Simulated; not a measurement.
An ordered 8-atom cell of In4As3N on the wurtzite lattice: a band-structure calculation (PBE). The cell was relaxed beforehand with r2SCAN.

```yaml
crystal:
  lattice:
    - [6.7395226333, 0.0, -0.0229085008]
    - [0.0, 4.0998910599, 0.0]
    - [-0.0243633906, 0.0, 7.1565572068]
  atoms:
    - { symbol: "N", position: [-0.0065841741, 0.0, 0.3334214085] }
    - { symbol: As, position: [0.0035954289, 0.5, 0.8392406986] }
    - { symbol: As, position: [0.4968113476, 0.5, 0.1814405456] }
    - { symbol: As, position: [0.507097865, 0.0, 0.6480605901] }
    - { symbol: In, position: [0.3178563894, 0.0, 0.3299129964] }
    - { symbol: In, position: [0.3919385498, 0.5, 0.8347350026] }
    - { symbol: In, position: [0.8935102595, 0.5, 0.2050505633] }
    - { symbol: In, position: [0.8957743339, 0.0, 0.6281381949] }
kpoints:
  mp_grid: { grid: [4, 6, 4] }
  band_path:
    path:
      - [0.0, 0.0, 0.0]
      - [-7.76407635259e-36, 0.5, -5.914986619583e-18]
      - [-3.460914194799e-19, 0.5, 0.5]
      - [-3.460914194799e-19, -5.808433725062e-35, 0.5]
      - [0.0, 0.0, 0.0]
      - [-0.5, 2.989878354146e-20, 0.5]
      - [-0.5, 0.5, 0.5]
      - [-7.76407635259e-36, 0.5, -5.914986619583e-18]
      - [-0.5, 0.5, -1.734892646589e-17]
      - [-0.5, 2.989878354146e-20, -1.134815964413e-17]
      - [0.0, 0.0, 0.0]
    npoints: 10
hamiltonian:
  xc: pbe
scf:
  occupations: { method: fermi_dirac, width: 0.02 }
  n_extra_bands: 6
output:
  forces: true
  stress: true
  eigenvalues: true
  write_density: true
  write_potential: true
  elf: true
  volumetric_format: npy
```

Some lines of the output have been replaced by numbered gaps.
```
Functional definition: PBE
Crystal: 8 atoms, lattice volume = 197.743 Å³
[1]
Bands: 57, of which v1, the nominal top of the filled ones, is band 51 counted from 1 (50 counted from 0)
[2]
SCF 1 converged in 7 iterations: F = -37343.981722 eV  dr2 = 7.27e-8
Free energy (F): -37343.981722 eV
Internal energy: -37343.979657 eV  (E = F + TS)
E sigma→0 (E₀):  -37343.980689 eV
Entropy (-TS):   -0.002065 eV (-0.258 meV/atom)
[3]
--- Forces (eV/Å), atoms counted from 1 ---
[4]
--- Stress (GPa, compression-positive) ---
[5]
--- Band table (eV; the first three rows and the last of 40) ---
[6]
```

The rows of the band table are 0: (0, 0, 0) = Γ, 1: (0, 0, 1/4), 2: (0, 0, -1/2) = B, 39: (-1/2, -1/2, -1/2) = E.

Problem. Give the withheld lines. They hold the forces, the stress, the Fermi energy and the band table, the symmetry found, cutoff and plane waves at Γ.

Solution.
```
[1]
Basis set: ecut = 420 eV, 3869 PW (Γ)
[2]
Symmetry: 2 space group operations
Space group: Pm (ITA 6)
[3]
Fermi energy:    8.318852 eV
[4]
  atom   1  N     -0.06041      0.00000    -0.05374
  atom   2  As    -0.04465      0.00000      0.04931
  atom   3  As      0.05216      0.00000      0.03147
  atom   4  As      0.05642      0.00000    -0.07063
  atom   5  In    -0.08104      0.00000    -0.01611
  atom   6  In    -0.03030      0.00000      0.06244
  atom   7  In      0.06513      0.00000      0.04862
  atom   8  In      0.04270      0.00000    -0.05137
[5]
        2.401774       0.000000      -0.033089
        0.000000       2.138130       0.000000
       -0.033089       0.000000       2.423291
  P = ⅓ Tr σ = 2.3211 GPa (23.211 kbar)
[6]
  k-point 0: bands = […, 6.7319, 6.8652, 6.9395, 7.6968, 7.7511, 8.2086, 8.4706, 9.5010, 10.2612, 10.8320, …]
  k-point 1: bands = […, 6.4295, 6.6311, 6.8786, 7.6215, 7.6906, 8.3210, 8.3410, 10.2662, 10.4705, 10.7518, …]
  k-point 2: bands = […, 5.4896, 6.7948, 6.8685, 7.5887, 7.6056, 8.1924, 8.8729, 10.2064, 10.6412, 10.8100, …]
  k-point 39: bands = […, 6.1005, 6.5307, 6.5318, 6.6061, 6.7682, 6.8878, 9.3536, 9.6343, 9.8952, 9.9680, …]
```
The trailing digits, and the zero of the energies, depend on the potentials and thresholds.

With PBE the bands overlap by 0.06 eV (counted from 1, band 51 peaks at B–Γ (0.50 of the way from B) and band 52 bottoms out at Γ–Z (0.20 of the way from Γ)): no gap. The gap is the least over the mesh and the extra points. The mean pressure at these positions is +2.32 GPa, compression counted positive. The largest force is 0.09 eV/Å.

Run as `dft run input.yaml --threads 2 --pin off --max-ram 29491MiB --backend cpu --events-out ev --progress --plain --runs-dir out`.

Problem. It ran on 2 threads of AMD EPYC 7R13 Processor (Zen 3) (shared host), load about 0.9 per core. About how long did it take, and what peak of host memory did it reach?

Solution. About 43 s, with a peak of 1 GiB.

All values are calculated for a non-magnetic cell, which may be hypothetical.

Spin-orbit coupling is left out, which matters wherever the heavy atoms make up the band edges.

Where bands overlap, v1 and c1 are numbered by the electron count and aren't everywhere filled or empty.

Gaps or overlaps of about a tenth of an eV are at the limit of these meshes: between the points read a gap can be smaller or closed.
